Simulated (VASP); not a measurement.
# Rh: RPA pressure from two volumes

Rh, Fm-3m (no. 225), 1 atom in the cell. PBE, RPA total energies; PAW potentials Rh_GW (PBE set).

k mesh of the exchange step: 8 × 8 × 8; Volumes (share of the given one): 0.97, 1.03; Procedure: DFT and exact exchange, then all-in-one ACFDT on the same mesh.

## Input

INCAR.step1:
```
SYSTEM = Rh
ISMEAR   = 0              ! smearing method
SIGMA    = 0.05           ! smearing width, eV
EDIFF    = 1E-8           ! SCF threshold, eV
PREC     = Accurate       ! precision mode
LASPH    = .True.         ! aspherical terms in the spheres
LREAL    = .False.        ! projectors in reciprocal space
LCHARG   = .False.        ! write CHGCAR
ENCUT    = 350            ! plane-wave cutoff, eV
GGA      = PE             ! functional
LWAVE    = .True.         ! write WAVECAR
ALGO     = Normal         ! electronic algorithm
KPAR     = 8             
```

INCAR.step2, as INCAR.step1 but for:
```
- LWAVE = .True.
- ALGO = Normal
+ ALGO = Eigenval
+ NELM = 1
+ LWAVE = .False.
+ PRECFOCK = Fast
+ LHFCALC = .True.
+ AEXX = 1.0
+ ALDAC = 0.0
+ AGGAC = 0.0
```

INCAR.step3, as INCAR.step2 but for:
```
- ALGO = Eigenval
- NELM = 1
- LHFCALC = .True.
- AEXX = 1.0
- ALDAC = 0.0
- AGGAC = 0.0
- KPAR = 8
+ ALGO = ACFDT
+ NOMEGA = 24
+ ESF_SPLINES = .True.
```

KPOINTS:
```
Automatic mesh
0
Gamma
  8 8 8
  0 0 0
```

POSCAR.step1:
```
Rh
1.0
    0.0000000000      1.8786784872      1.8786784872
    1.8786784872      0.0000000000      1.8786784872
    1.8786784872      1.8786784872      0.0000000000
Rh
1
Direct
    0.0000000000      0.0000000000      0.0000000000
```

POSCAR.step4:
```
Rh
1.0
    0.0000000000      1.9166418162      1.9166418162
    1.9166418162      0.0000000000      1.9166418162
    1.9166418162      1.9166418162      0.0000000000
Rh
1
Direct
    0.0000000000      0.0000000000      0.0000000000
```

Commands (each step's output is kept before the next begins):
```
cat potpaw_PBE.64/Rh_GW/POTCAR > POTCAR
cp INCAR.step1 INCAR
cp POSCAR.step1 POSCAR
mpirun -np 8 vasp_std > vasp.out
cp INCAR.step2 INCAR
mpirun -np 8 vasp_std > vasp.out
rm WAVECAR CHG
cp INCAR.step3 INCAR
mpirun -np 8 vasp_std > vasp.out
rm WAVECAR CHG
cp INCAR.step1 INCAR
cp POSCAR.step4 POSCAR
mpirun -np 8 vasp_std > vasp.out
cp INCAR.step2 INCAR
mpirun -np 8 vasp_std > vasp.out
rm WAVECAR CHG
cp INCAR.step3 INCAR
mpirun -np 8 vasp_std > vasp.out
```

## Result

- RPA pressure (GPa): 4.1
- Volumes (Å³/atom): 13.261, 14.082
- Energy, smaller less larger volume (meV/atom): 21.2
- Pressure with exact exchange and no correlation (GPa): -10.1
- Pressure from correlation alone (GPa): 14.3
- Pressure in PBE (GPa): 7.4

The pressure is the energy difference between the two volumes (0.97 and 1.03 of the given one) over their difference.

VASP 6.6.1 took 500 s on 8 cores (Intel Xeon Platinum 8375C @ 2.90GHz (Ice Lake)), a shared host.
